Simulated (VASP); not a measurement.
Ga2PN:

```
Ga N P
1.0
    -2.48966   -4.97931   -2.48966
    -4.97931    2.48966    2.48966
     0.00000    4.97931   -4.97931
Ga N P
8 4 4
Direct
  0.50000 0.25000 0.87500
  0.50000 0.25000 0.37500
  0.00000 0.00000 0.50000
  0.00000 0.00000 0.00000
  0.50000 0.75000 0.62500
  0.00000 0.50000 0.75000
  0.50000 0.75000 0.12500
  0.00000 0.50000 0.25000
  0.87500 0.31250 0.96875
  0.87500 0.31250 0.46875
  0.37500 0.06250 0.59375
  0.37500 0.06250 0.09375
  0.87500 0.81250 0.71875
  0.37500 0.56250 0.84375
  0.87500 0.81250 0.21875
  0.37500 0.56250 0.34375
```

The cell comes from a database or a generator and needn't be the stable form of this composition.

| Property | Result |
| --- | --- |
| Program | VASP 6.6.1 |
| Task | relaxation of cell and atoms |
| Functional | PBEsol |
| Potentials or basis | VASP PAW PBE potentials, release 64 (Ga_d, N, P) |
| Cutoff | 600 eV |
| k mesh | 5 × 4 × 4 |
| Occupations | gaussian, width 0.02 eV |
| Spin | no spin polarisation |

At the start: pressure 5.0 GPa; volume 15.43 Å³/atom.

**Question.** Where does the relaxation end?

**Answer.** Over 24 steps the energy falls by 288.6 meV/atom and the volume is 15.25 Å³/atom (-1.2 %); space group Cm (No. 8, to 0.05 Å).

The path:
| step | energy change (eV) | largest force (eV/Å) | pressure (GPa) | volume (Å³) |
| --- | --- | --- | --- | --- |
| 1 | 0.0000 | 4.4676 | 4.96 | 246.91 |
| 2 | -3.5602 | 1.1618 | -7.11 | 264.37 |
| 3 | -3.5662 | 1.0450 | -7.46 | 265.11 |
| 4 | -4.3351 | 1.3070 | 2.35 | 240.60 |
| 5 | -4.3669 | 1.1208 | 0.42 | 244.34 |
| 6 | -4.5537 | 0.4031 | 0.90 | 242.47 |
| 7 | -4.5562 | 0.4179 | 1.00 | 242.22 |
| 8 | -4.5919 | 0.2905 | -0.60 | 245.13 |
| 9 | -4.5924 | 0.2575 | -0.43 | 244.82 |
| 10 | -4.6060 | 0.1538 | -0.04 | 244.02 |
| 11 | -4.6093 | 0.1493 | 0.31 | 243.38 |
| 12 | -4.6147 | 0.0637 | -0.05 | 244.01 |
| 13 | -4.6148 | 0.0633 | -0.02 | 243.95 |
| 14 | -4.6162 | 0.0275 | -0.06 | 243.99 |
| 15 | -4.6162 | 0.0325 | -0.06 | 244.00 |
| 16 | -4.6165 | 0.0236 | 0.07 | 243.76 |
| 17 | -4.6165 | 0.0236 | 0.07 | 243.75 |
| 18 | -4.6168 | 0.0231 | 0.00 | 243.89 |
| 19 | -4.6168 | 0.0267 | -0.04 | 243.93 |
| 20 | -4.6169 | 0.0333 | -0.07 | 244.02 |
| 21 | -4.6171 | 0.0220 | -0.02 | 243.96 |
| 22 | -4.6171 | 0.0158 | 0.01 | 243.92 |
| 23 | -4.6172 | 0.0148 | 0.04 | 243.85 |
| 24 | -4.6173 | 0.0092 | -0.02 | 243.92 |

Final structure:
```
Ga N P
1.0
    -2.43535   -4.95535   -2.47159
    -4.96704    2.50779    2.50783
     0.00005    4.96744   -4.96742
Ga N P
8 4 4
Direct
  0.52147 0.22444 0.88038
  0.52147 0.22444 0.38038
  0.03890 0.03810 0.50972
  0.03890 0.03810 0.00972
  0.47726 0.78718 0.61930
  0.96050 0.45610 0.74014
  0.47726 0.78718 0.11930
  0.96050 0.45610 0.24014
  0.86697 0.29370 0.96676
  0.86697 0.29370 0.46676
  0.38910 0.08094 0.59728
  0.38910 0.08094 0.09728
  0.88137 0.81864 0.72033
  0.36443 0.55089 0.84109
  0.88137 0.81864 0.22033
  0.36443 0.55089 0.34109
```

Caveat: the PAW data sets were made with another functional, which shifts forces and pressure a little.

Cost: the PBEsol cell relaxation behind this (16 atoms in its input) needed 31 min of wall time on 8 MPI ranks of Intel Xeon 6975P-C (Granite Rapids). Launch command: `mpirun -np 8 vasp_std > vasp.out`. The host was shared with other jobs, which can slow a run.
